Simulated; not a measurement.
**AgBiS2 (I-III-VI2 or I-V-VI2 ordering on rocksalt lattice): from bands to localised orbitals**

Aim: build maximally localised Wannier functions for AgBiS2 (I-III-VI2 or I-V-VI2 ordering on rocksalt lattice) from several sets of trial orbitals, and check spreads and centres. Plan: PBE, anion s p, 6×6×6; PBE, anion s p, 4×4×4; PBE, anion p, 6×6×6; PBE, metal d and anion p, 6×6×6; PBE, metal d, 6×6×6; r2SCAN, anion s p, 6×6×6; r2SCAN, anion p, 6×6×6 (level, trial orbitals, Wannier mesh).

Program: an electronic-structure code. Level of theory: plane waves, PAW. These are calculated values, not measurements.

4 further runs of the same task are left out: 4 that didn't finish.

## Step 1: The starting structure

The structure is trigonal, space group R-3m (No. 166). Conventional cell: a = 4.029 Å, b = 4.029 Å, c = 19.007 Å, α = 90.00°, β = 90.00°, γ = 120.00°. Around Ag (site symmetry -3m) lie 6 S at 2.79 Å. Bi (site symmetry -3m) is surrounded by 6 S at 2.84 Å. S (site symmetry 3m) is surrounded by 3 Ag at 2.79 Å and 3 Bi at 2.84 Å.

Structure file:

```cif
data_structure
_symmetry_space_group_name_H-M 'R-3m:H'
_symmetry_Int_Tables_number 166
_cell_length_a 4.0288
_cell_length_b 4.0288
_cell_length_c 19.0069
_cell_angle_alpha 90.000
_cell_angle_beta 90.000
_cell_angle_gamma 120.000
_cell_volume 267.17
loop_
_atom_site_label
_atom_site_type_symbol
_atom_site_symmetry_multiplicity
_atom_site_Wyckoff_symbol
_atom_site_fract_x
_atom_site_fract_y
_atom_site_fract_z
_atom_site_occupancy
Ag1 Ag 3 a 0.00000 0.00000 0.00000 1
Bi1 Bi 3 b 0.66667 0.33333 0.83333 1
S1 S 6 c 0.33333 0.66667 0.91910 1
```

The cell was relaxed beforehand with r2SCAN; those runs aren't shown. No run includes spin-orbit coupling, which matters for Bi.

## Step 2: PBE, anion s p, 6×6×6

input.yaml reads:

```yaml
crystal:
  lattice:
    - [2.0143866614, 1.1630066812, 6.3356286331]
    - [-2.0143866614, 1.1630066812, 6.3356286331]
    - [0.0, -2.3260133625, 6.335628633]
  atoms:
    - { symbol: Ag, position: [1.0, 0.0, 0.0] }
    - { symbol: Bi, position: [0.5, 0.5, 0.5] }
    - { symbol: S, position: [0.252430722, 0.252430722, 0.252430722] }
    - { symbol: S, position: [0.747569278, 0.747569278, 0.747569278] }
kpoints:
  mp_grid: { grid: [6, 6, 6] }
  band_path:
    path:
      - [[0.0, 0.0, 0.0], [0.5, 0.5, 0.5], [0.8108689896639, 0.1891310103361, 0.5]]
      - [[0.5, -0.1891310103361, 0.1891310103361], [0.5, -6.969641408286e-17, 6.343693989072e-17], [0.0, 0.0, 0.0], [0.3445655051681, -0.3445655051681, 1.399362035338e-17]]
      - [[0.6554344948319, -1.680483925133e-17, 0.3445655051681], [0.5, 6.741278370438e-17, 0.5], [0.0, 0.0, 0.0]]
    npoints: 10
hamiltonian:
  xc: pbe
scf:
  occupations: { method: fixed }
  n_extra_bands: 6
output:
  forces: false
  stress: false
  eigenvalues: true
  wannier:
    kmesh: [6, 6, 6]
    projections: [{ species: S, l: s, shell: 3 }, { species: S, l: p, shell: 3 }]
    minimise: true
    write_hr: true
    conv_tol: 1.0e-08
    max_iter: 3000
```

Command:

```bash
$ dft run input.yaml --threads 4 --pin off --max-ram 3686MiB --backend cpu --events-out ev --progress --plain --runs-dir out
```

Standard output, cut to the lines that bear on the results:

```text
Warning: RAYON_NUM_THREADS=4 ignored (pool sized by the plan → 4); use --threads N
[...]
scf.n_extra_bands = 6 over 23 filled bands (N_el = 46.0): the run solves 29 bands
[...]
Pseudopotentials: kind: paw
Pseudopotential: Ag, paw, valence charge 19, recommended cutoff 420 eV (normal), Ag.paw
Pseudopotential: Bi, paw, valence charge 15, recommended cutoff 420 eV (normal), Bi.paw
Pseudopotential: S, paw, valence charge 6, recommended cutoff 420 eV (normal), S.paw
Functional definition: PBE
[...]
Crystal: 4 atoms, lattice volume = 89.057 Å³
Basis set: ecut = 420 eV, 1749 PW (Γ), FFT grids on a1−a3, a2−a3, a3
Bands: 29, of which v1, the nominal top of the filled ones, is band 23 counted from 1 (22 counted from 0)
Symmetry: 12 space group operations
Space group: R-3m (ITA 166), of the structure as read, at distance tolerance 4.5e-5 Å
k-points: 32 of 216
[...]
SCF iter   1: F=—  HF=-21792.140819 eV  |F-HF|=—  |Δ(HF+E_count)|=         —  Δρ=1.19e-3  dr2=3.06e-3  ethr=1.77e-3  ⟨swp⟩=4.6  Hψ=3192  notcnv=0  defer=119
[...]
SCF iter   6: F=-21792.141787 eV  HF=-21792.141787 eV  |F-HF|=1.20e-8  |Δ(HF+E_count)|=   1.38e-7  Δρ=4.18e-6  dr2=9.28e-9  ethr=2.17e-10  ⟨swp⟩=8.1  Hψ=3758  notcnv=0
[...]
NSCF: frozen V_eff on 73 k-points
NSCF: frozen V_eff on 35 k-points
the Wannier pass solved 35 of the 216 points of its mesh, and has the states at the others by symmetry: states obtained by the crystal's operations at points that were solved too leave a residual of 3.78e-13 eV (read by the count's bands and the next), within 8.33e-6 eV
SCF converged after 6 iterations
Free energy (F): -21792.141787 eV
[...]
E sigma→0 (E₀):  -21792.141787 eV
Fermi energy:    9.846731 eV
[...]
--- Band table (eV; the first three rows and the last of 32) ---
[...]
Wannier search: line search 1 of at most 3000: gauge-dependent spread (as the search counts it) 4.6464279 Å², largest recent change 6.9e-1 Å² and fall left 2.9e-3 Å² against conv_tol 1.0e-8 Å², 0 stops escaped
```

Wall time 5.1 s (4 threads of Intel Xeon Platinum 8488C (Sapphire Rapids), shared host); peak memory 0.51 GiB.

wannier.win, as written (k points left out):

```
! dft wannier90 interface
! projections by site (counted from 0) and shell: 2 3S, 3 3S, 2 3P, 3 3P
! states of the run's bands (counted from 1): 10-11, combinations of 12-23
! their least projectability: 0.6614
num_bands = 8
num_wann  = 8
num_iter  = 2000
conv_tol = 1e-8
conv_window = 5
guiding_centres = true
write_hr = true

begin unit_cell_cart
Ang
  2.0143866614190977  1.1630066811148467  6.335628633086393
  -2.0143866614190977  1.1630066811148467  6.335628633086393
  0.0  -2.326013362552075  6.3356286330272145
end unit_cell_cart

begin atoms_frac
Ag  1.0  0.0  0.0
Bi  0.5  0.5  0.5
S  0.252430722  0.252430722  0.252430722
S  0.747569278  0.747569278  0.747569278
end atoms_frac

mp_grid = 6 6 6
```

wannier.win names the bands that the functions span: 10-11, combinations of 12-23 (counted from 1; 23 are filled). Combinations are drawn from entangled bands, so such a model needn't follow any one band.

The head of wannier.spreads.toml:

```toml
omega_i_ang2 = 34.08697646759225
omega_d_ang2 = 0.07647906582417395
omega_od_ang2 = 2.593255026552801
omega_total_ang2 = 36.75671055996923
least_projectability = 0.6613888722867778
b_vectors_match_mmn = true
n_iter = 31
converged = true
rejected_fitted_steps = 0
```

The functions (centres in Å, on-site energies from the top of the filled bands):

```
n       x       y       z  spread (Å²)  on-site (eV)  nearest atoms  distance (Å)
1   0.000   0.000   5.137        4.454        -5.470             S3          0.34
2   0.000   0.000  13.870        4.454        -5.470             S4          0.34
3  -0.476  -0.275   4.440        4.642        -5.529             S3          0.66
4   0.476  -0.275   4.440        4.642        -5.529             S3          0.66
5   0.000   0.550   4.440        4.642        -5.529             S3          0.66
6  -0.476   0.275  14.567        4.642        -5.529             S4          0.66
7   0.476   0.275  14.567        4.642        -5.529             S4          0.66
8   0.000  -0.550  14.567        4.642        -5.529             S4          0.66
```

## Step 3: PBE, anion s p, 4×4×4

Edit input.yaml of step 2 so:

```diff
@@ -28,3 +28,3 @@
   wannier:
-    kmesh: [6, 6, 6]
+    kmesh: [4, 4, 4]
     projections: [{ species: S, l: s, shell: 3 }, { species: S, l: p, shell: 3 }]
```

Command:

```bash
$ dft run input.yaml --threads 4 --pin off --max-ram 3686MiB --backend cpu --events-out ev --progress --plain --runs-dir out
```

Standard output, cut to the lines that bear on the results:

```text
Warning: RAYON_NUM_THREADS=4 ignored (pool sized by the plan → 4); use --threads N
[...]
scf.n_extra_bands = 6 over 23 filled bands (N_el = 46.0): the run solves 29 bands
[...]
[... 5 set-up lines as earlier in the session ...]
[...]
Crystal: 4 atoms, lattice volume = 89.057 Å³
Basis set: ecut = 420 eV, 1749 PW (Γ), FFT grids on a1−a3, a2−a3, a3
Bands: 29, of which v1, the nominal top of the filled ones, is band 23 counted from 1 (22 counted from 0)
[... 2 set-up lines as earlier in the session ...]
k-points: 32 of 216
[...]
SCF iter   1: F=—  HF=-21792.140819 eV  |F-HF|=—  |Δ(HF+E_count)|=         —  Δρ=1.19e-3  dr2=3.06e-3  ethr=1.77e-3  ⟨swp⟩=4.6  Hψ=3192  notcnv=0  defer=119
[...]
SCF iter   6: F=-21792.141787 eV  HF=-21792.141787 eV  |F-HF|=1.20e-8  |Δ(HF+E_count)|=   1.38e-7  Δρ=4.18e-6  dr2=9.28e-9  ethr=2.17e-10  ⟨swp⟩=8.1  Hψ=3758  notcnv=0
[...]
NSCF: frozen V_eff on 73 k-points
NSCF: frozen V_eff on 16 k-points
the Wannier pass solved 16 of the 64 points of its mesh, and has the states at the others by symmetry: states obtained by the crystal's operations at points that were solved too leave a residual of 4.27e-13 eV (read by the count's bands and the next), within 8.33e-6 eV
SCF converged after 6 iterations
Free energy (F): -21792.141787 eV
[...]
E sigma→0 (E₀):  -21792.141787 eV
Fermi energy:    9.846731 eV
[...]
--- Band table (eV; the first three rows and the last of 32) ---
[...]
Wannier search: line search 1 of at most 3000: gauge-dependent spread (as the search counts it) 4.4774647 Å², largest recent change 4.7e-1 Å² and fall left 3.5e-3 Å² against conv_tol 1.0e-8 Å², 0 stops escaped
```

It took 3.3 s on 4 threads of Intel Xeon Platinum 8488C (Sapphire Rapids), shared host; peak memory 0.44 GiB.

wannier.win names the bands that the functions span: 10-11, combinations of 12-23 (counted from 1; 23 are filled). Combinations are drawn from entangled bands, so such a model needn't follow any one band.

The head of wannier.spreads.toml:

```toml
omega_i_ang2 = 25.072809730020026
omega_d_ang2 = 0.06934640717516859
omega_od_ang2 = 2.697537258061078
omega_total_ang2 = 27.839693395256273
least_projectability = 0.7060824311347543
b_vectors_match_mmn = true
n_iter = 37
converged = true
rejected_fitted_steps = 1
```

The functions (centres in Å, on-site energies from the top of the filled bands):

```
n       x       y       z  spread (Å²)  on-site (eV)  nearest atoms  distance (Å)
1   0.000   0.000   5.130        3.704        -5.415             S3          0.33
2   0.000   0.000  13.877        3.704        -5.415             S4          0.33
3   0.478  -0.276   4.463        3.405        -5.550             S3          0.65
4  -0.478  -0.276   4.463        3.405        -5.550             S3          0.65
5   0.000   0.552   4.463        3.405        -5.550             S3          0.65
6  -0.478   0.276  14.544        3.405        -5.550             S4          0.65
7   0.478   0.276  14.544        3.405        -5.550             S4          0.65
8   0.000  -0.552  14.544        3.405        -5.550             S4          0.65
```

## Step 4: PBE, anion p, 6×6×6

Edit input.yaml of step 3 so:

```diff
@@ -28,4 +28,4 @@
   wannier:
-    kmesh: [4, 4, 4]
-    projections: [{ species: S, l: s, shell: 3 }, { species: S, l: p, shell: 3 }]
+    kmesh: [6, 6, 6]
+    projections: [{ species: S, l: p, shell: 3 }]
     minimise: true
@@ -34 +34,5 @@
     max_iter: 3000
+  write_density: true
+  write_potential: true
+  elf: true
+  volumetric_format: npy
```

Command:

```bash
$ dft run input.yaml --threads 4 --pin off --max-ram 3686MiB --backend cpu --events-out ev --progress --plain --runs-dir out
```

Standard output, cut to the lines that bear on the results:

```text
Warning: RAYON_NUM_THREADS=4 ignored (pool sized by the plan → 4); use --threads N
[...]
scf.n_extra_bands = 6 over 23 filled bands (N_el = 46.0): the run solves 29 bands
[...]
[... 5 set-up lines as earlier in the session ...]
[...]
Crystal: 4 atoms, lattice volume = 89.057 Å³
Basis set: ecut = 420 eV, 1749 PW (Γ), FFT grids on a1−a2, a2, −a2+a3
Bands: 29, of which v1, the nominal top of the filled ones, is band 23 counted from 1 (22 counted from 0)
[... 2 set-up lines as earlier in the session ...]
k-points: 32 of 216
[...]
SCF iter   1: F=—  HF=-21792.140736 eV  |F-HF|=—  |Δ(HF+E_count)|=         —  Δρ=1.19e-3  dr2=3.07e-3  ethr=1.77e-3  ⟨swp⟩=4.5  Hψ=3194  notcnv=0  defer=119
[...]
SCF iter   6: F=-21792.141787 eV  HF=-21792.141787 eV  |F-HF|=1.23e-8  |Δ(HF+E_count)|=   1.36e-7  Δρ=4.22e-6  dr2=9.35e-9  ethr=2.17e-10  ⟨swp⟩=8.1  Hψ=3733  notcnv=0
[...]
NSCF: frozen V_eff on 73 k-points
NSCF: frozen V_eff on 35 k-points
the Wannier pass solved 35 of the 216 points of its mesh, and has the states at the others by symmetry: states obtained by the crystal's operations at points that were solved too leave a residual of 3.67e-13 eV (read by the count's bands and the next), within 8.33e-6 eV
SCF converged after 6 iterations
Free energy (F): -21792.141787 eV
[...]
E sigma→0 (E₀):  -21792.141787 eV
Fermi energy:    9.846731 eV
[...]
--- Band table (eV; the first three rows and the last of 32) ---
[...]
Wannier search: line search 1 of at most 3000: gauge-dependent spread (as the search counts it) 1.4366637 Å², largest recent change 3.8e-1 Å² and fall left 1.3e-3 Å² against conv_tol 1.0e-8 Å², 0 stops escaped
```

Wall time 4.8 s (4 threads of Intel Xeon Platinum 8488C (Sapphire Rapids), shared host); peak memory 0.53 GiB.

wannier.win, as written (k points left out):

```
! dft wannier90 interface
! projections by site (counted from 0) and shell: 2 3P, 3 3P
! states of the run's bands (counted from 1): combinations of 13-23
! their least projectability: 0.5125
num_bands = 6
num_wann  = 6
num_iter  = 2000
conv_tol = 1e-8
conv_window = 5
guiding_centres = true
write_hr = true

begin unit_cell_cart
Ang
  2.0143866614190977  1.1630066811148467  6.335628633086393
  -2.0143866614190977  1.1630066811148467  6.335628633086393
  0.0  -2.326013362552075  6.3356286330272145
end unit_cell_cart

begin atoms_frac
Ag  1.0  0.0  0.0
Bi  0.5  0.5  0.5
S  0.252430722  0.252430722  0.252430722
S  0.747569278  0.747569278  0.747569278
end atoms_frac

mp_grid = 6 6 6
```

wannier.win names the bands that the functions span: combinations of 13-23 (counted from 1; 23 are filled). Combinations are drawn from entangled bands, so such a model needn't follow any one band.

The head of wannier.spreads.toml:

```toml
omega_i_ang2 = 36.584033038142266
omega_d_ang2 = 0.13140748607549654
omega_od_ang2 = 0.9750364545306489
omega_total_ang2 = 37.690476978748414
least_projectability = 0.5124776301238549
b_vectors_match_mmn = true
n_iter = 22
converged = true
rejected_fitted_steps = 1
```

The functions (centres in Å, on-site energies from the top of the filled bands):

```
n       x       y       z  spread (Å²)  on-site (eV)  nearest atoms  distance (Å)
1  -0.204  -0.118   4.541        6.282        -2.829             S3          0.35
2   0.204  -0.118   4.541        6.282        -2.829             S3          0.35
3   0.000   0.235   4.541        6.282        -2.829             S3          0.35
4   0.204   0.118  14.466        6.282        -2.829             S4          0.35
5  -0.204   0.118  14.466        6.282        -2.829             S4          0.35
6   0.000  -0.235  14.466        6.282        -2.829             S4          0.35
```

## Step 5: PBE, metal d and anion p, 6×6×6

Edit input.yaml of step 4 so:

```diff
@@ -29,3 +29,3 @@
     kmesh: [6, 6, 6]
-    projections: [{ species: S, l: p, shell: 3 }]
+    projections: [{ species: Ag, l: d, shell: 4 }, { species: S, l: p, shell: 3 }]
     minimise: true
```

Command:

```bash
$ dft run input.yaml --threads 4 --pin off --max-ram 3686MiB --backend cpu --events-out ev --progress --plain --runs-dir out
```

Standard output, cut to the lines that bear on the results:

```text
Warning: RAYON_NUM_THREADS=4 ignored (pool sized by the plan → 4); use --threads N
[...]
scf.n_extra_bands = 6 over 23 filled bands (N_el = 46.0): the run solves 29 bands
[...]
[... 5 set-up lines as earlier in the session ...]
[...]
Crystal: 4 atoms, lattice volume = 89.057 Å³
Basis set: ecut = 420 eV, 1749 PW (Γ), FFT grids on a1−a2, a2, −a2+a3
Bands: 29, of which v1, the nominal top of the filled ones, is band 23 counted from 1 (22 counted from 0)
[... 2 set-up lines as earlier in the session ...]
k-points: 32 of 216
[...]
SCF iter   1: F=—  HF=-21792.140736 eV  |F-HF|=—  |Δ(HF+E_count)|=         —  Δρ=1.19e-3  dr2=3.07e-3  ethr=1.77e-3  ⟨swp⟩=4.5  Hψ=3194  notcnv=0  defer=119
[...]
SCF iter   6: F=-21792.141787 eV  HF=-21792.141787 eV  |F-HF|=1.23e-8  |Δ(HF+E_count)|=   1.36e-7  Δρ=4.22e-6  dr2=9.35e-9  ethr=2.17e-10  ⟨swp⟩=8.1  Hψ=3733  notcnv=0
[...]
NSCF: frozen V_eff on 73 k-points
NSCF: frozen V_eff on 35 k-points
the Wannier pass solved 35 of the 216 points of its mesh, and has the states at the others by symmetry: states obtained by the crystal's operations at points that were solved too leave a residual of 3.67e-13 eV (read by the count's bands and the next), within 8.33e-6 eV
SCF converged after 6 iterations
Free energy (F): -21792.141787 eV
[...]
E sigma→0 (E₀):  -21792.141787 eV
Fermi energy:    9.846731 eV
[...]
--- Band table (eV; the first three rows and the last of 32) ---
[...]
Wannier search: line search 1 of at most 3000: gauge-dependent spread (as the search counts it) 1.4039585 Å², largest recent change 8.9e-2 Å² and fall left 1.3e-3 Å² against conv_tol 1.0e-8 Å², 0 stops escaped
```

Run time: 5.6 s. Hardware: 4 threads of Intel Xeon Platinum 8488C (Sapphire Rapids), shared host; peak memory 0.54 GiB.

wannier.win, as written (k points left out):

```
! dft wannier90 interface
! projections by site (counted from 0) and shell: 0 4D, 2 3P, 3 3P
! states of the run's bands (counted from 1): 13-23
! their least projectability: 0.5651
num_bands = 11
num_wann  = 11
num_iter  = 2000
conv_tol = 1e-8
conv_window = 5
guiding_centres = true
write_hr = true

begin unit_cell_cart
Ang
  2.0143866614190977  1.1630066811148467  6.335628633086393
  -2.0143866614190977  1.1630066811148467  6.335628633086393
  0.0  -2.326013362552075  6.3356286330272145
end unit_cell_cart

begin atoms_frac
Ag  1.0  0.0  0.0
Bi  0.5  0.5  0.5
S  0.252430722  0.252430722  0.252430722
S  0.747569278  0.747569278  0.747569278
end atoms_frac

mp_grid = 6 6 6
```

wannier.win names the bands that the functions span: 13-23 (counted from 1; 23 are filled).

The head of wannier.spreads.toml:

```toml
omega_i_ang2 = 24.83796938265042
omega_d_ang2 = 0.012788200679498641
omega_od_ang2 = 1.0833803912430058
omega_total_ang2 = 25.934137974572927
least_projectability = 0.5650919253100866
b_vectors_match_mmn = true
n_iter = 47
converged = true
rejected_fitted_steps = 1
```

The functions (centres in Å, on-site energies from the top of the filled bands):

```
 n       x       y       z  spread (Å²)  on-site (eV)  nearest atoms  distance (Å)
 1   2.014   1.163   6.336        0.784        -3.210            Ag1          0.00
 2   2.014   1.163   6.336        1.242        -3.104            Ag1          0.00
 3   2.014   1.163   6.336        1.242        -3.104            Ag1          0.00
 4   2.014   1.163   6.336        0.784        -3.210            Ag1          0.00
 5   2.014   1.163   6.336        0.781        -3.211            Ag1          0.00
 6   0.209  -0.121   4.555        3.517        -3.000             S3          0.34
 7  -0.209  -0.121   4.555        3.517        -3.000             S3          0.34
 8   0.000   0.241   4.555        3.517        -3.000             S3          0.34
 9   0.209   0.121  14.451        3.517        -3.000             S4          0.34
10  -0.209   0.121  14.451        3.517        -3.000             S4          0.34
11   0.000  -0.241  14.451        3.517        -3.000             S4          0.34
```

(Part 1 of 2 ends here.)
